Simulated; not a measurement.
Below is a relaxed structure of Hf3TiN4. The cell was found from a structure generator's guess, not taken from experiment.

Theory: DFT PBE, scalar-relativistic, plane waves, PAW. Cutoff 420 eV, Γ-centred mesh, Gaussian smearing, no spin polarisation.

```xyz
8
Lattice="4.4905 0.0000 0.0000 0.0000 4.4905 0.0000 0.0000 0.0000 4.4905" Properties=species:S:1:pos:R:3 pbc="T T T"
Hf    2.2452    0.0000    2.2452
Hf    0.0000    2.2452    2.2452
Hf    2.2452    2.2452    0.0000
Ti    0.0000    0.0000    0.0000
N     2.2452    2.2452    2.2452
N     0.0000    2.2452    0.0000
N     2.2452    0.0000    0.0000
N     0.0000    0.0000    2.2452
```

The zero of energy is the elements' standard structures at the same level (N₂ as a molecule); no fitted shifts are applied.

**Question.** What space group does it have?

**Answer.** Pm-3m (No. 221), with Hf and Ti ordered on rock salt sites. Conventional cell: a = 4.490 Å. Hf is surrounded by 6 N at 2.25 Å, 4 Ti at 3.18 Å and 8 Hf at 3.18 Å; around Ti lie 6 N at 2.25 Å and 12 Hf at 3.18 Å; around N on a site of symmetry m-3m lie 6 Hf at 2.25 Å; around N on a site of symmetry 4/mmm lie 2 Ti at 2.25 Å and 4 Hf at 2.25 Å.

**Question.** What is its formation energy per atom?

**Answer.** −1.65 eV/atom. It lies below the elements, which doesn't yet make it stable against other compounds or structures.

**Question.** Is it a metal?

**Answer.** Yes, bands cross the Fermi level on the 8×8×8 mesh.

The last run used an 8×8×8 mesh for its 8-atom cell and Gaussian smearing of 0.10 eV. Spin–orbit coupling, which can matter for Hf, is left out. Symmetry constrained the relaxation, so the result can be a saddle point.

Wall times with 8 atoms in the input, where recorded: PBE single point, 50 s; PBE cell relaxation (2 runs), 74 s to 3.6 min each. They ran on one thread of Intel Xeon at 2.5 GHz (Skylake/Cascade Lake). Launch command: `dft run input.yaml --threads 1 --pin off --max-ram 2560MiB --backend cpu --events-out ev --progress --plain --runs-dir out`. Each time covers all that its run computed. The hosts were shared, so the times are rough. The program was a development build.
